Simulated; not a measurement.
Level of theory: DFT PBE, scalar-relativistic, plane waves, PAW. All cells share a 420 eV cutoff and Γ-centred k meshes spaced at most about 0.3 Å⁻¹ (about 0.25 or finer for metals, 2π included). No spin polarisation.

These are static total energies at zero pressure.

**Question.** Which of these relaxed structures of Ta₂SiN₂ is the lowest in energy?
A.

Space group P-3m1 (No. 164). a = 3.462 Å, b = 3.462 Å, c = 6.509 Å, α = 90.00°, β = 90.00°, γ = 120.00°
```tsv
atom	site	symmetry	x	y	z
Ta	2d	3m.	0.3333	0.6667	0.2913
Si	1a	-3m.	0.0000	0.0000	0.0000
N	2d	3m.	0.3333	0.6667	0.6270
```

B.

Space group P6_3/mmc (No. 194). a = 3.482 Å, b = 3.482 Å, c = 12.776 Å, α = 90.00°, β = 90.00°, γ = 120.00°
```csv
atom,site,symmetry,x,y,z
Ta,4f,3m.,0.3333,0.6667,0.8933
Si,2b,-6m2,0.0000,0.0000,0.2500
N,4f,3m.,0.3333,0.6667,0.0651
```

C.

Space group I4/mmm (No. 139). a = 3.504 Å, b = 3.504 Å, c = 10.867 Å, α = 90.00°, β = 90.00°, γ = 90.00°
```
atom  site  symmetry       x       y       z
  Ta    4e       4mm  0.5000  0.5000  0.1477
  Si    2a     4/mmm  0.0000  0.0000  0.0000
   N    4d      -4m2  0.0000  0.5000  0.2500
```

D.

Space group Pmmn:1 (No. 59). a = 3.769 Å, b = 4.293 Å, c = 8.626 Å, α = 90.00°, β = 90.00°, γ = 90.00°
```tsv
atom	site	symmetry	x	y	z
Ta	2b	mm2	0.0000	0.5000	0.4410
Ta	2a	mm2	0.0000	0.0000	0.2073
Si	2b	mm2	0.0000	0.5000	0.9967
N	2b	mm2	0.0000	0.5000	0.2070
N	2a	mm2	0.0000	0.0000	0.4593
```

E.

Space group F222 (No. 22). a = 4.118 Å, b = 4.158 Å, c = 14.850 Å, α = 90.00°, β = 90.00°, γ = 90.00°
| atom | site | symmetry | x | y | z |
| --- | --- | --- | --- | --- | --- |
| Ta | 8g | ..2 | 0.5000 | 0.0000 | 0.1779 |
| Si | 4a | 222 | 0.0000 | 0.0000 | 0.0000 |
| N | 8h | ..2 | 0.7500 | 0.7500 | 0.0665 |

**Answer.** B. The next of these, E, lies 22 meV/atom higher. Forms: B P6_3/mmc; E F222; D Pmmn; A P-3m1; C ThCr2Si2 type, I4/mmm. All come from invented guesses.

For metals, differences of a few meV/atom aren't resolved. Spin–orbit coupling, which can matter for Ta, is left out. Cells relaxed within their symmetry can be saddle points. Some structure types and database cells were kept out of the candidates from the start, so a known form may be missing.
